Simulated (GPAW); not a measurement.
VAs:

```xyz
2
Lattice="3.0681 0.0000 0.0000 0.0000 3.0681 0.0000 0.0000 0.0000 3.0681" Properties=species:S:1:pos:R:3 pbc="T T T"
V     0.0000    0.0000    0.0000
As    1.5341    1.5341    1.5341
```

The cell was built by a generator and needn't be a form met in nature.

Base run:

- Program: GPAW 26.7.0
- Functional: SCAN
- Potentials or basis: GPAW PAW data sets (gpaw-data 1.2.1)
- Cutoff: 600 eV
- Basis: pw
- k mesh: 9 × 9 × 9
- Occupations: fermi-dirac, width 0.05 eV
- Spin: collinear spin, ferromagnetic start
- Starting moments: [2.0, 0.0] μB

Its results: band gap on the k mesh none (metal or under the smearing width); pressure -4.6 GPa; net moment 0.30 μB per cell; site moments V +0.30; As -0.04 μB.

Q: The run is repeated on the same cell with these changes: functional from SCAN to r2SCAN. What comes out?

A: Band gap on the k mesh none (metal or under the smearing width); pressure -0.7 GPa; net moment -0.27 μB per cell; site moments V -0.27; As +0.03 μB.

Caveats: the PAW data sets were made with another functional, which shifts forces and pressure a little.

Wall times with 2 atoms in the input: SCAN single point, 6 min; r2SCAN single point, 7.7 min. They ran on one thread of Intel Xeon at 2.5 GHz (Skylake/Cascade Lake). This isn't a like-for-like benchmark. The hosts were shared, so the times are rough.
